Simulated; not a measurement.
input.yaml

```yaml
crystal:
  lattice:
    - [3.4676719935, 0.0, 0.0]
    - [-1.7338359967, 3.0030920383, 0.0]
    - [0.0, 0.0, 5.3942570784]
  atoms:
    - { symbol: Sc, position: [0.3333333333, 0.6666666667, 0.25] }
    - { symbol: Sc, position: [0.6666666667, 0.3333333333, 0.75] }
hamiltonian:
  xc: blyp
  pseudopotentials:
    kind: paw
    paw:
      Sc: "pseudopotentials/Sc.paw"
basis:
  ecutwfc: 420
  fft_grid_basis: typed
kpoints:
  mp_grid: { grid: [18, 18, 10], shift: [0, 0, 0] }
magnetization:
  spin_polarized: false
scf:
  occupations: { method: fermi_dirac, width: 0.1 }
output:
  stress: true
```

Terminal output

```
Engine: dft, x86_64-unknown-linux-gnu
Pseudopotentials: kind: paw
Pseudopotential: Sc, paw, valence charge 11, recommended cutoff 420 eV (normal) 
Functional definition: BLYP
  parameter beta = 0.0042
  parameter a = 0.04918
  parameter b = 0.132
  parameter c = 0.2533
  parameter d = 0.349
  exchange = b88_x(beta = beta)
  correlation = lyp_c(a = a, b = b, c = c, d = d)
Crystal: 2 atoms, lattice volume = 56.174 Å³
Basis set: ecut = 420 eV, 1093 PW (Γ), exchange–correlation on 48×48×80 points (8 copies of the dense FFT grid, shifted against one another)
Bands: 15, of which v1, the nominal top of the filled ones, is band 11 counted from 1 (10 counted from 0)
Symmetry: 24 space group operations
Space group: P63/mmc (ITA 194), of the structure as read, at distance tolerance 3.8e-5 Å
k-points: 222 of 3240
Non-local potential: Sc, projectors of the file, l = 0: 3, l = 1: 2, l = 2: 3, l = 3: 1
PAW form: soft (Blöchl's): semilocal exchange-correlation on the pseudo side does not see the compensation charge
PAW frozen core: Sc, regenerated for the run's functional, and the local potential with it (the file was generated under x = pbe(κ = 0.804, μ = 0.2195149727645171), c = pbe(β = 0.06672455060314922))
PAW one-centre angular grid: Sc, 590 points (default); XC on 64 Gauss nodes
Initial density: superposition of atomic densities (neutral atoms: chi_scale 0, normalization atom), corrected by the library's trained network
Initial wavefunctions: pseudopotential atomic-orbital guess
Functional: x = b88, c = lyp
SCF iter   1: F=—  HF=-4283.544894 eV  |F-HF|=—  |Δ(HF+E_count)|=         —  Δρ=7.48e-3  dr2=4.23e-2  ethr=1.77e-3  ⟨swp⟩=3.1  Hψ=13611  notcnv=0
SCF iter   2: F=—  HF=-4283.535618 eV  |F-HF|=—  |Δ(HF+E_count)|=   9.28e-3  Δρ=3.63e-3  dr2=1.11e-2  ethr=1.92e-4  ⟨swp⟩=2.2  Hψ=5909  notcnv=0
SCF iter   3: F=—  HF=-4283.533446 eV  |F-HF|=—  |Δ(HF+E_count)|=   2.17e-3  Δρ=8.49e-4  dr2=5.29e-4  ethr=5.03e-5  ⟨swp⟩=2.2  Hψ=4501  notcnv=0
SCF iter   4: F=—  HF=-4283.533544 eV  |F-HF|=—  |Δ(HF+E_count)|=   9.79e-5  Δρ=1.44e-4  dr2=1.42e-5  ethr=2.40e-6  ⟨swp⟩=2.0  Hψ=4118  notcnv=0
SCF iter   5: F=—  HF=-4283.533553 eV  |F-HF|=—  |Δ(HF+E_count)|=   9.10e-6  Δρ=3.31e-5  dr2=8.77e-7  ethr=6.45e-8  ⟨swp⟩=2.0  Hψ=4085  notcnv=0
SCF iter   6: F=-4283.533553 eV  HF=-4283.533553 eV  |F-HF|=3.59e-8  |Δ(HF+E_count)|=   4.19e-7  Δρ=7.99e-6  dr2=4.20e-8  ethr=4.55e-10  ⟨swp⟩=4.0  Hψ=10248  notcnv=0
SCF 1 converged in 6 iterations: F = -4283.533553 eV  dr2 = 4.20e-8
SCF converged after 6 iterations
Free energy (F): -4283.533553 eV
Harris-Foulkes:  -4283.533553 eV  (|F-HF|=3.59e-8)
Internal energy: -4283.391574 eV  (E = F + TS)
E sigma→0 (E₀):  -4283.462563 eV
Entropy (-TS):   -0.141980 eV (-70.990 meV/atom)
Fermi energy:    8.277530 eV
--- Per-component energies (eV) ---
  E_band       = -363.600605
  E_kinetic    = 517.290417
  E_local      = -1800.827207  (includes V_loc(G=0)·N_el)
  E_nonlocal   = 167.305086
  E_hartree    = 617.322164
  E_xc         = -202.942310
  E_vxc        = -250.832078  (∫ρ·V_xc dr)
  E_paw        = -1926.649578  (= ΣΔE_a)
  E_vpaw       = -231.185965  (= ΣTr[D̂ρ^β])
  E_aug_tail   = 0.000020  (compensation charges beyond the density's cutoff)
  E_ewald      = -1654.925237
  E_core_change = 0.035072  (= ΣΔE_core)
  E_smearing   = -0.141980  (= −TS)
  E_closure    = 0.000000  (closes the sum)
  Σ components = -4283.533553   (vs F -4283.533553, Δ=0.00e0)
--- Stress (GPa, compression-positive) ---
       -4.789210      -0.000000       0.000000
       -0.000000      -4.789210       0.000000
        0.000000       0.000000      -4.691106
  P = ⅓ Tr σ = -4.7565 GPa (-47.565 kbar)
```

Run time: a run of the BLYP equation of state behind this (2 atoms in its input) took 1.6 s on 4 threads (processor not recorded). The program was a development build.
